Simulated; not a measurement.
All numbers below come from DFT PBE, scalar-relativistic, plane waves, PAW. Settings: cutoff 420 eV, Γ-centred meshes spaced at most about 0.3 Å⁻¹, and about 0.25 Å⁻¹ or finer for metals (2π included), Gaussian smearing. No spin polarisation.

Temperature and zero-point effects are left out.

Compare these two cells of Ca4AlO, each relaxed at this level.

A.

```yaml
crystal:
  lattice:
    - [4.45705, 0.00000, 0.00000]
    - [0.00000, 4.45705, 0.00000]
    - [0.00000, 0.00000, 9.25117]
  atoms:
    - { symbol: Ca, position: [0.00000, 0.00000, 0.67830] }
    - { symbol: Ca, position: [0.00000, 0.00000, 0.32170] }
    - { symbol: Ca, position: [0.50000, 0.00000, 0.00000] }
    - { symbol: Ca, position: [0.00000, 0.50000, 0.00000] }
    - { symbol: Al, position: [0.50000, 0.50000, 0.50000] }
    - { symbol: O, position: [0.00000, 0.00000, 0.00000] }
```

B.

```yaml
crystal:
  lattice:
    - [-3.47625, 3.47625, 3.42276]
    - [3.47625, -3.47625, 3.42276]
    - [3.47625, 3.47625, -3.42276]
  atoms:
    - { symbol: Ca, position: [0.44242, 0.94242, 0.88484] }
    - { symbol: Ca, position: [0.05758, 0.55758, 0.11516] }
    - { symbol: Ca, position: [0.55758, 0.44242, 0.50000] }
    - { symbol: Ca, position: [0.94242, 0.05758, 0.50000] }
    - { symbol: Al, position: [0.50000, 0.50000, 0.00000] }
    - { symbol: O, position: [0.00000, 0.00000, 0.00000] }
```

Question: Which is lower in energy, and by how much?

Answer: A is lower, by 232 meV/atom. A has space group P4/mmm (No. 123), 30.6 Å³/atom and no gap on its mesh; B has space group I422 (No. 97), 27.6 Å³/atom and no gap. Counting Al or Ca atoms around O (for each partner element, those within 1.25 times its shortest distance or 1.15 times the sum of covalent radii, where it is the nearest in units of that sum or under 1.3; the shortest distance is added where it exceeds 1.18 times the sum of covalent radii), A has O 4 and B has O 8 from 3.0 Å. The lower one is the more open, so pressure narrows the difference. In A, Ca on a site of symmetry 4mm is surrounded by 1 O at 2.98 Å, 1 Ca at 3.30 Å, 4 Al at 3.56 Å and 4 Ca at 3.72 Å; around Al lie 8 Ca at 3.56 Å; around O lie 4 Ca at 2.23 Å and 2 Ca at 2.98 Å; 1 more site not described. In B, Ca has 2 Al at 3.05 Å, 2 O at 3.05 Å and 7 Ca at 3.57–3.78 Å; Al is surrounded by 8 Ca at 3.05 Å and 2 O at 3.42 Å; O is surrounded by 8 Ca at 3.05 Å and 2 Al at 3.42 Å. Both come from invented guesses.

A magnetic state wasn't ruled out in cells without spin, among them P4/mmm, I422. Cells relaxed within their symmetry can be saddle points.
